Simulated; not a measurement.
PbTiO3, PbZrO3, PbHfO3: one prototype (cubic perovskite), with Ti, Zr, Hf on the same site. Each was relaxed with r2SCAN in a plane-wave code, and the gaps are read on those cells (d direct, i indirect). Simulated, non-magnetic, generated structures, which need not be known phases.

| compound | a (Å) | gap, PBE (eV) | gap, r2SCAN (eV) | gap, HSE06 (eV) | mean ε∞, r2SCAN |
| --- | --- | --- | --- | --- | --- |
| PbZrO3 | 4.160 | 2.39 i (M → X) | 2.85 i (M → X) | 3.48 d (X) | 6.2 |
| PbHfO3 | 4.132 | 2.47 d (X) | 2.91 d (X) | 3.50 d (X) | 6.0 |

Question: Fill in the row for PbTiO3.

Answer:
```json
{"compound": "PbTiO3", "a (Å)": "3.935", "gap, PBE (eV)": "1.63 i (X → Γ)", "gap, r2SCAN (eV)": "1.92 i (X → Γ)", "gap, HSE06 (eV)": "2.72 i (X → Γ)", "mean ε∞, r2SCAN": "7.6"}
```
Pb is surrounded by 12 O at 2.78 Å; Ti is surrounded by 6 O at 1.97 Å; O is surrounded by 2 Ti at 1.97 Å and 4 Pb at 2.78 Å.

Spin-orbit coupling is left out; in compounds of Pb, Bi, Tl or Hg it can lower a gap by up to about 1 eV, split its edges or invert the bands.

The meshes of the hybrids are coarse, so their gaps aren't converged to the digits shown.

For a response run the program warns that the ground state's bands aren't all converged, so ε∞ carries an extra error.

Cost: 21 timed runs behind this (inputs of 5 atoms) took 0.8 to 48 s of wall time each (median 7.9 s), on 2 to 4 threads of various AMD EPYC, Arm Neoverse and Intel Xeon processors, plus one NVIDIA H100 GPU for one of the runs. The hosts were shared, and the program was a development build.
